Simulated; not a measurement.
Theory: DFT PBE, scalar-relativistic, plane waves, PAW. Several structures of InBiTe₃ were relaxed, and the powder pattern of one of them was computed from 10° to 70° in 2θ (λ = 1.5406 Å; lines under 1 % are left out).

Cu Kα1 powder pattern (kinematic, no thermal factors).
```json
{"2θ (°)": "15.71", "relative intensity": "2"}
{"2θ (°)": "22.29", "relative intensity": "39"}
{"2θ (°)": "27.38", "relative intensity": "85"}
{"2θ (°)": "31.72", "relative intensity": "100"}
{"2θ (°)": "39.11", "relative intensity": "19"}
{"2θ (°)": "45.47", "relative intensity": "74"}
{"2θ (°)": "51.20", "relative intensity": "9"}
{"2θ (°)": "53.90", "relative intensity": "40"}
{"2θ (°)": "56.51", "relative intensity": "26"}
{"2θ (°)": "61.50", "relative intensity": "10"}
{"2θ (°)": "66.27", "relative intensity": "12"}
```

Task: Which structure gives it?
A. Space group Immm (No. 71), orthorhombic, a = 6.073 Å, b = 6.140 Å, c = 11.543 Å. Around In lie 2 Te at 2.78 Å and 2 Bi at 3.04 Å; around Bi lie 2 In at 3.04 Å and 2 Te at 3.07 Å; around Te on a site of symmetry mm2 lie 1 In at 2.78 Å and 1 Te at 2.99 Å; 1 more site not described.
B. Space group Pm-3m (No. 221), cubic, a = 5.637 Å. In has 6 Te at 2.82 Å; Bi has 12 Te at 3.99 Å; Te has 2 In at 2.82 Å, 4 Bi at 3.99 Å and 8 Te at 3.99 Å.
C. Space group P4mm (No. 99), tetragonal, a = 5.360 Å, c = 6.921 Å. In has 1 Te at 2.74 Å and 4 Te at 3.00 Å; Bi is surrounded by 4 Te at 3.11 Å; Te on a site of symmetry 2mm has 2 In at 3.00 Å, 2 Bi at 3.11 Å and 6 Te at 3.79–3.90 Å; 1 more site not described.

Result: B. Its strongest line, at 2θ = 31.72°, has d = λ/(2 sin θ) = 2.819 Å and is the (2 0 0) reflection of the conventional Pm-3m cell with a = 5.637 Å. The others have their strongest lines at 29.1° (A); 33.4° (C).

The cells needn't be stable.
